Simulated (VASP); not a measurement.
Crystal: In2GaAs3.

```xyz
12
Lattice="6.2850 -3.6300 0.0000 6.2850 3.6300 0.0000 0.0000 0.0000 6.8400" Properties=species:S:1:pos:R:3 pbc="T T T"
In    4.1896    1.2102    3.4200
In    8.3804   -1.2102    0.0000
In    8.3804    1.2102    3.4200
In    4.1896   -1.2102    0.0000
Ga    6.2850   -2.4198    3.4200
Ga    6.2850    2.4198    0.0000
As    6.2850   -2.4198    5.9850
As    4.1896    1.2102    5.9850
As    8.3804   -1.2102    2.5650
As    6.2850    2.4198    2.5650
As    8.3804    1.2102    5.9850
As    4.1896   -1.2102    2.5650
```

The cell was built by a generator and needn't be a form met in nature.

* Program: VASP 6.6.1
* Task: relaxation of cell and atoms
* Functional: PBE
* Potentials or basis: VASP PAW PBE potentials, release 64 (In_d, Ga_d, As)
* Cutoff: 520 eV
* k mesh: 2 × 2 × 2
* Occupations: gaussian, width 0.15 eV
* Spin: no spin polarisation

At the start: pressure 4.5 GPa; volume 26.01 Å³/atom.

Task: How do energy, volume and symmetry change on relaxing?

Result: Over 10 steps the energy falls by 65.0 meV/atom and the volume is 27.77 Å³/atom (+6.8 %); space group Cmc2_1 (No. 36, to 0.05 Å).

Step by step:
| step | energy change (eV) | largest force (eV/Å) | pressure (GPa) | volume (Å³) |
| --- | --- | --- | --- | --- |
| 1 | 0.0000 | 1.3965 | 4.51 | 312.10 |
| 2 | -0.5584 | 0.5797 | -1.76 | 346.36 |
| 3 | -0.5707 | 0.6780 | -0.88 | 341.17 |
| 4 | -0.6968 | 0.4289 | -0.46 | 337.08 |
| 5 | -0.7606 | 0.1739 | -0.02 | 333.07 |
| 6 | -0.7678 | 0.1894 | 0.23 | 331.23 |
| 7 | -0.7773 | 0.0993 | -0.45 | 332.92 |
| 8 | -0.7769 | 0.1597 | -0.01 | 332.78 |
| 9 | -0.7771 | 0.1103 | 0.04 | 332.86 |
| 10 | -0.7805 | 0.0603 | 0.03 | 333.28 |

Final structure:
```cif
data_structure
_symmetry_space_group_name_H-M 'P 1'
_symmetry_Int_Tables_number 1
_cell_length_a 7.4004
_cell_length_b 7.4004
_cell_length_c 7.0304
_cell_angle_alpha 90.000
_cell_angle_beta 90.000
_cell_angle_gamma 59.950
_cell_volume 333.28
loop_
_atom_site_label
_atom_site_type_symbol
_atom_site_fract_x
_atom_site_fract_y
_atom_site_fract_z
_atom_site_occupancy
In1 In 0.16687 0.50291 0.50052 1
In2 In 0.83313 0.49709 0.00052 1
In3 In 0.49709 0.83313 0.50052 1
In4 In 0.50291 0.16687 0.00052 1
Ga1 Ga 0.83671 0.16329 0.50208 1
Ga2 Ga 0.16329 0.83671 0.00208 1
As1 As 0.84954 0.15046 0.86014 1
As2 As 0.16610 0.51688 0.88087 1
As3 As 0.83390 0.48312 0.38087 1
As4 As 0.15046 0.84954 0.36014 1
As5 As 0.48312 0.83390 0.88087 1
As6 As 0.51688 0.16610 0.38087 1
```

Caveat: the k mesh is coarse (spacing up to 0.50 Å⁻¹), so the values aren't converged.

The PBE cell relaxation behind this (12 atoms in its input) needed 8.9 min of wall time on one MPI rank of Intel Xeon Platinum 8259CL (Skylake/Cascade Lake). Launch command: `mpirun -np 1 vasp_std > vasp.out`. The host was shared with other jobs.
